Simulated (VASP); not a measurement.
# CrCuO₂: band structure

CrCuO₂, R-3m (no. 166), 4 atoms in the cell. PBE, DFT+U; PAW potentials Cu, Cr_pv, O (PBE set).

What the run is for: bands; k points a path segment: 32; Route: KPOINTS_OPT.

## Input

INCAR:
```
ALGO = Normal
EDIFF = 1E-7
EFERMI = MIDGAP
ENCUT = 640
GGA = PE
GGA_COMPAT = False
ISMEAR = 0
ISPIN = 2
KPAR = 8
LASPH = True
LCHARG = False
LDAU = True
LDAUJ = 0 0 0
LDAUL = 2 2 -1
LDAUTYPE = 2
LDAUU = 6 4 0
LMAXMIX = 4
LORBIT = 11
LREAL = False
LWAVE = False
MAGMOM = 0.6 -3 0 0
NBANDS = 45
NELM = 200
PREC = Accurate
SIGMA = 0.03
```

KPOINTS:
```
Automatic mesh
0
Gamma
  11 11 11
  0 0 0
```

KPOINTS_OPT:
```
path GLB1,BZGX,QFP1Z,LP
32
line-mode
reciprocal
 0.0000000000  0.0000000000  0.0000000000  G
 0.5000000000  0.0000000000  0.0000000000  L

 0.5000000000  0.0000000000  0.0000000000  L
 0.5000000000  0.1817843226 -0.1817843226  B1

 0.8182156774  0.5000000000  0.1817843226  B
 0.5000000000  0.5000000000  0.5000000000  Z

 0.5000000000  0.5000000000  0.5000000000  Z
 0.0000000000  0.0000000000  0.0000000000  G

 0.0000000000  0.0000000000  0.0000000000  G
 0.3408921613  0.0000000000 -0.3408921613  X

 0.6591078387  0.3408921613  0.0000000000  Q
 0.5000000000  0.5000000000  0.0000000000  F

 0.5000000000  0.5000000000  0.0000000000  F
 0.6591078387  0.6591078387  0.1817843226  P1

 0.6591078387  0.6591078387  0.1817843226  P1
 0.5000000000  0.5000000000  0.5000000000  Z

 0.5000000000  0.0000000000  0.0000000000  L
 0.8182156774  0.3408921613  0.3408921613  P
```

POSCAR:
```
CrCuO2
1.0
    1.4867000000      0.8583466452      5.7000000000
   -1.4867000000      0.8583466452      5.7000000000
    0.0000000000     -1.7166932904      5.7000000000
Cu Cr O
1 1 2
Direct
    0.0000000000      0.0000000000      0.0000000000
    0.5000000000      0.5000000000      0.5000000000
    0.8920800000      0.8920800000      0.8920800000
    0.1079200000      0.1079200000      0.1079200000
```

Commands:
```
cat potpaw_PBE.64/Cu/POTCAR potpaw_PBE.64/Cr_pv/POTCAR potpaw_PBE.64/O/POTCAR > POTCAR
mpirun -np 8 vasp_std > vasp.out
```

## Result

- Gap on the path (eV): 2.380
- Direct gap on the path (eV): 3.107
- Smallest gap over path and mesh (eV): 2.233
- Fermi level (eV): 6.195

VASP 6.6.1 took 510 s on 8 cores (Intel Xeon Platinum 8488C (Sapphire Rapids)), a shared host.
